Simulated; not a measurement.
input.yaml

```yaml
crystal:
  lattice:
    - [14.0, 0.0, 0.0]
    - [0.0, 14.4, 0.0]
    - [0.0, 0.0, 14.8]
  atoms:
    - { symbol: Bi, position: [0.5, 0.5, 0.5], spin: 1.0 }
  symmetry: { detect: false, time_reversal: true }
hamiltonian:
  xc: rpbe
  pseudopotentials:
    kind: paw
    paw:
      Bi: "pseudopotentials/Bi.paw"
basis:
  ecutwfc: 420
  fft_grid_basis: typed
kpoints:
  mp_grid: { grid: [1, 1, 1], shift: [0, 0, 0] }
magnetization:
  spin_polarized: true
scf:
  occupations: { method: fermi_dirac, width: 0.01 }
```

Output

```
Engine: dft, aarch64-unknown-linux-gnu
Pseudopotentials: kind: paw
Pseudopotential: Bi, paw, valence charge 15, recommended cutoff 420 eV (normal) 
Functional definition: RPBE
  parameter kappa = 0.804
  parameter beta = 0.06672455060314922
  exchange = rpbe_x(kappa = kappa, mu = beta*pi^2/3)
  correlation = pbe_c(beta = beta)
Crystal: 1 atoms, lattice volume = 2983.680 Å³
Basis set: ecut = 420 eV, 58327 PW (Γ)
Bands: 12, of which v1, the nominal top of the filled ones, is band 8 counted from 1 (7 counted from 0)
Symmetry: 1 space group operations
k-points: 1
Non-local potential: Bi, projectors of the file, l = 0: 2, l = 1: 2, l = 2: 2, l = 3: 2
PAW form: soft (Blöchl's): semilocal exchange-correlation on the pseudo side does not see the compensation charge
PAW frozen core: Bi, regenerated for the run's functional, and the local potential with it (the file was generated under x = pbe(κ = 0.804, μ = 0.2195149727645171), c = pbe(β = 0.06672455060314922))
PAW one-centre angular grid: Bi, 590 points (default); XC on 64 Gauss nodes
Initial density: superposition of atomic densities (neutral atoms: chi_scale 0, normalization atom)
Starting moments: Σ|m| = 1 μB on 1 of 1 site
Initial wavefunctions: pseudopotential atomic-orbital guess
Functional: x = rpbe, c = pbe(β = 0.06672455060314922)
iter 1 solved again at ethr=3.58e-6 eV; its pass at ethr=3.10e-3 eV (dr2=5.38e-4 eV) is discarded
SCF iter   1: F=—  HF=-12408.896194 eV  |F-HF|=—  |Δ(HF+E_count)|=         —  Δρ=4.41e-3 (↑4.36e-3 ↓4.41e-3)  dr2=7.41e-4  dr2_m=5.26e-1  M=3.000 μB ∫|m|=3.000 μB  β_m=1.00  ethr=3.58e-6  ⟨swp⟩=6.0  Hψ=254  notcnv=0
spin=Collinear: Resta preconditioning applied to the charge; magnetization (m = ρ↑ − ρ↓) channel mixes plain (no charge-response kernel on spin).
SCF iter   2: F=—  HF=-12410.011597 eV  |F-HF|=—  |Δ(HF+E_count)|=    1.12e0  Δρ=4.44e-4 (↑4.30e-4 ↓4.44e-4)  dr2=5.95e-3  dr2_m=4.84e-3  M=3.000 μB ∫|m|=3.000 μB  β_m=1.00  ethr=3.58e-6  ⟨swp⟩=9.5  Hψ=109  notcnv=0  defer=2
SCF iter   3: F=—  HF=-12410.023838 eV  |F-HF|=—  |Δ(HF+E_count)|=   1.22e-2  Δρ=1.58e-4 (↑1.58e-4 ↓1.00e-4)  dr2=5.63e-3  dr2_m=1.13e-4  M=3.000 μB ∫|m|=3.000 μB  β_m=1.00  ethr=3.58e-6  ⟨swp⟩=5.5  Hψ=69  notcnv=0  defer=2
SCF iter   4: F=—  HF=-12410.035392 eV  |F-HF|=—  |Δ(HF+E_count)|=   1.16e-2  Δρ=8.90e-5 (↑8.90e-5 ↓7.33e-5)  dr2=2.35e-3  dr2_m=2.82e-5  M=3.000 μB ∫|m|=3.000 μB  β_m=1.00  ethr=3.58e-6  ⟨swp⟩=5.0  Hψ=49  notcnv=0  defer=2
SCF iter   5: F=—  HF=-12410.042894 eV  |F-HF|=—  |Δ(HF+E_count)|=   7.50e-3  Δρ=3.36e-5 (↑2.56e-5 ↓3.36e-5)  dr2=1.49e-4  dr2_m=7.88e-6  M=3.000 μB ∫|m|=3.000 μB  β_m=1.00  ethr=3.58e-6  ⟨swp⟩=6.0  Hψ=53  notcnv=0  defer=2
SCF iter   6: F=—  HF=-12410.046633 eV  |F-HF|=—  |Δ(HF+E_count)|=   3.74e-3  Δρ=2.02e-5 (↑2.02e-5 ↓2.00e-5)  dr2=9.00e-5  dr2_m=2.65e-6  M=3.000 μB ∫|m|=3.000 μB  β_m=1.00  ethr=9.92e-7  ⟨swp⟩=3.5  Hψ=50  notcnv=0  defer=2
SCF iter   7: F=—  HF=-12410.048530 eV  |F-HF|=—  |Δ(HF+E_count)|=   1.90e-3  Δρ=1.65e-5 (↑1.65e-5 ↓1.46e-5)  dr2=8.85e-5  dr2_m=1.56e-6  M=3.000 μB ∫|m|=3.000 μB  β_m=1.00  ethr=6.00e-7  ⟨swp⟩=4.0  Hψ=52  notcnv=0  defer=2
SCF iter   8: F=—  HF=-12410.049523 eV  |F-HF|=—  |Δ(HF+E_count)|=   9.93e-4  Δρ=8.07e-6 (↑6.33e-6 ↓8.07e-6)  dr2=1.77e-5  dr2_m=5.28e-7  M=3.000 μB ∫|m|=3.000 μB  β_m=1.00  ethr=5.90e-7  ⟨swp⟩=3.5  Hψ=41  notcnv=0  defer=2
SCF iter   9: F=—  HF=-12410.050034 eV  |F-HF|=—  |Δ(HF+E_count)|=   5.11e-4  Δρ=3.44e-6 (↑3.44e-6 ↓3.12e-6)  dr2=1.22e-6  dr2_m=2.17e-7  M=3.000 μB ∫|m|=3.000 μB  β_m=0.30  ethr=1.18e-7  ⟨swp⟩=3.5  Hψ=56  notcnv=0  defer=2
Mixer restart at iter 9: flushing history
spin-set hold released at iteration 9 (site moments contracting): the magnetisation degrees of freedom join the quasi-Newton model from the next iteration; the mixer history was flushed
SCF iter  10: F=—  HF=-12410.050285 eV  |F-HF|=—  |Δ(HF+E_count)|=   2.51e-4  Δρ=4.89e-6 (↑4.89e-6 ↓3.20e-6)  dr2=3.24e-7  dr2_m=4.24e-7  M=3.000 μB ∫|m|=3.000 μB  β_m=0.65  ethr=8.14e-9  ⟨swp⟩=2.0  Hψ=37  notcnv=0  defer=2
SCF iter  11: F=—  HF=-12410.050548 eV  |F-HF|=—  |Δ(HF+E_count)|=   2.63e-4  Δρ=3.28e-6 (↑2.65e-6 ↓3.28e-6)  dr2=1.11e-7  dr2_m=2.23e-7  M=3.000 μB ∫|m|=3.000 μB  β_m=0.68  ethr=2.16e-9  ⟨swp⟩=3.5  Hψ=57  notcnv=0  defer=2
SCF iter  12: F=—  HF=-12410.050548 eV  |F-HF|=—  |Δ(HF+E_count)|=   1.80e-8  Δρ=1.31e-6 (↑1.31e-6 ↓7.98e-7)  dr2=7.48e-9  dr2_m=2.99e-8  M=3.000 μB ∫|m|=3.000 μB  β_m=0.76  ethr=6.67e-10  ⟨swp⟩=2.5  Hψ=56  notcnv=0
iter 13 met the thresholds in force, and the SCF goes on: an eigenvalue changes by 0.07 meV, over its tolerance of 0.06 meV (output.eigenvalues, Limitations)
SCF iter  13: F=-12410.050548 eV  HF=-12410.050548 eV  |F-HF|=2.20e-9  |Δ(HF+E_count)|=   9.32e-9  Δρ=2.98e-7 (↑1.88e-7 ↓2.98e-7)  dr2=2.85e-9  dr2_m=1.23e-9  M=3.000 μB ∫|m|=3.000 μB  β_m=0.73  ethr=4.99e-11  ⟨swp⟩=2.5  Hψ=56  notcnv=0
SCF iter  14: F=-12410.050548 eV  HF=-12410.050548 eV  |F-HF|=3.64e-12  |Δ(HF+E_count)|=   2.70e-9  Δρ=1.13e-8 (↑1.13e-8 ↓7.33e-9)  dr2=1.98e-12  dr2_m=1.57e-12  M=3.000 μB ∫|m|=3.000 μB  ethr=1.90e-11  ⟨swp⟩=1.0  Hψ=77  notcnv=0
SCF 1 converged in 14 iterations: F = -12410.050548 eV  dr2 = 1.98e-12
iteration 14: the least curvature of the free energy that was read at this close is 0.808 (0.981 in the run's own bands): not negative
SCF converged after 14 iterations
an eigenvalue changed by more than its tolerance at an iteration that met the thresholds in force, so the SCF went on 1 time: the last check found none over its tolerance
Magnetization: 3.0000 μB (9.0000 up, 6.0000 down)
Absolute magnetization: 3.0264 μB (∫|ρ↑−ρ↓|, with the PAW one-centre terms)
Spin contamination: 0.0018 ħ² per cell (⟨S²⟩ above its minimum at these occupations)
Per-site moments (μB) at R_I (Å): [(2.9999406455068383, 5.775)]
Free energy (F): -12410.050548 eV
Harris-Foulkes:  -12410.050548 eV  (|F-HF|=3.64e-12)
Internal energy: -12410.050548 eV  (E = F + TS)
E sigma→0 (E₀):  -12410.050548 eV
Fermi energy:    -4.048617 eV
--- Per-component energies (eV) ---
  E_band       = -308.812310
  E_kinetic    = 301.422915
  E_local      = -3503.793315  (includes V_loc(G=0)·N_el)
  E_nonlocal   = 558.989102
  E_hartree    = 1381.047963
  E_xc         = -149.996732
  E_vxc        = -141.697382  (∫ρ·V_xc dr)
  E_paw        = -10678.758157  (= ΣΔE_a)
  E_vpaw       = -285.829111  (= ΣTr[D̂ρ^β])
  E_aug_tail   = -0.000413  (compensation charges beyond the density's cutoff)
  E_ewald      = -319.019804
  E_core_change = 0.057892  (= ΣΔE_core)
  E_smearing   = -0.000000  (= −TS)
  E_closure    = 0.000000  (closes the sum)
  Σ components = -12410.050548   (vs F -12410.050548, Δ=0.00e0)
--- Band table (eV) ---
  k-point 0 ↑: bands = ["-26.7533", "-26.7533", "-26.7533", "-26.7533", "-26.7533", "-14.7226", "-4.9800", "-4.9800", "-4.9800", "-0.7054", "0.3748", "0.3828"]
  k-point 0 ↓: bands = ["-26.4644", "-26.4644", "-26.4644", "-26.4644", "-26.4644", "-13.0613", "-3.1173", "-3.1173", "-3.1171", "0.0547", "0.6998", "0.8241"]
```

The run behind this took 30 s of wall time on 2 threads (processor not recorded). The program was a development build.
